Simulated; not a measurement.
# Two states of La$_{2}$GdMg$_{3}$Ga$_{3}$

```xyz
9
Lattice="7.6908 -0.0610 -0.0404 -3.8982 6.6460 0.0543 -0.0244 0.0238 4.5468" Properties=species:S:1:pos:R:3 pbc="T T T"
Ga    0.0408    4.2000    2.1954
Ga    3.9844    1.8574    2.0292
Ga    3.5417    6.5693    4.5560
Mg    2.0037    0.1736    2.4009
Mg    3.1237    4.8552    2.4503
Mg   -0.8102    1.9638    2.1289
La    4.2747    0.0373    4.1589
Gd    2.1616    3.1291    0.0291
La   -2.0359    3.9351    4.4172
```

The numbers come from plane-wave PAW DFT: PBEsol, 420 eV, 3×3×4 (shifted by 0, 0.5, 0 steps) k points, gaussian occupations (width 0.0101 eV). Nothing was relaxed.

State A: Gd8 up (collinear spin). State B: no moments (no spin polarisation).

Which state is lower, and how do they differ?

State A is lower by 844.7 meV an atom at zero smearing.

| state | free energy (meV/atom) | largest moment in a small sphere (μB) | net moment (μB/cell) | gap on mesh (eV) | pressure (GPa) | largest force (eV/Å) |
| --- | --- | --- | --- | --- | --- | --- |
| A | 0.0 | 6.98 | 7.16 | metal | -0.1 | 2.62 |
| B | 844.2 | 0.00 | 0.00 | metal | -0.3 | 2.58 |

Origin: a cell with a point defect, so it need not be a known compound. Caveats: the k mesh is coarse if the cell is a metal; atoms or cell far from equilibrium; f shells without a U or exact exchange are poorly placed; open f shell without moments.

Timing: of two timed runs behind this (inputs of 9 atoms), the shorter took 48 s of wall time and the longer 52 s, on 2 threads (processor not recorded). The program was a development build.
